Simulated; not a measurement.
Runs of the program on CoP. It takes space group Fm-3m (No. 225, cubic). The conventional cell has a = 4.622 Å, b = 4.622 Å, c = 4.622 Å, α = 90.00°, β = 90.00°, γ = 90.00°. Co (site symmetry m-3m) has 6 P at 2.31 Å as nearest neighbours. Around P (site symmetry m-3m) lie 6 Co at 2.31 Å. The cell was built by a generator and needn't be a form met in nature.

| task | level | cell | cutoff (eV) | points for each segment of the path | gap on the mesh (eV) | pressure (GPa) | moment (μB) |
| --- | --- | --- | --- | --- | --- | --- | --- |
| single point | r2SCAN0 | as given | 500 | - | none | 6.9 | 0.43 |
| single point | r2SCAN50 | as given | 500 | - | - | 13.4 | (a) |
| band structure | HSEsol | as given | 420 | 4 | none | (b) | 0.21 |
| single point | PBEsol0 | as given | 420 | - | none | -6.9 | 0.21 |
| relaxation of cell and atoms | PBEsol0 | relaxed | 420 | - | none | 0.0 | 0.21 |

Alike in all rows: potentials or basis built-in PAW; spin collinear, ferromagnetic start; k mesh 5 × 5 × 5; smearing fermi-dirac 0.05 eV; the mesh is coarse, so values aren't converged.

Problem. Fill in the values left out.

Solution. (a) 0.24; (b) -6.6.

Caveats: all runs use coarse meshes; the magnetic or orbital state may not be the lowest; the PAW data sets come from PBE, with cores solved anew for the run's functional, which leaves a small shift of forces and pressure; the thresholds are loose for stress (some runs); a cell with one magnetic atom can't hold antiferromagnetic order, which such compounds often take (some runs); the plane-wave basis is chosen anew once the cell has moved, so the energies of steps on either side of that aren't comparable (some runs).

A gap of «none» marks a metal or a gap under the smearing width.

Wall-clock times with 2 atoms in the input: PBEsol0 single point, 70 s; r2SCAN50 single point, 95 s; r2SCAN0 single point, 2 min; PBEsol0 cell relaxation, 2.6 min; HSEsol band structure, 4.7 min. They ran on one NVIDIA H100 GPU, with 2 threads of AMD EPYC 7R13 (Zen 3). This isn't a like-for-like benchmark. The hosts were shared, and the program was a development build.
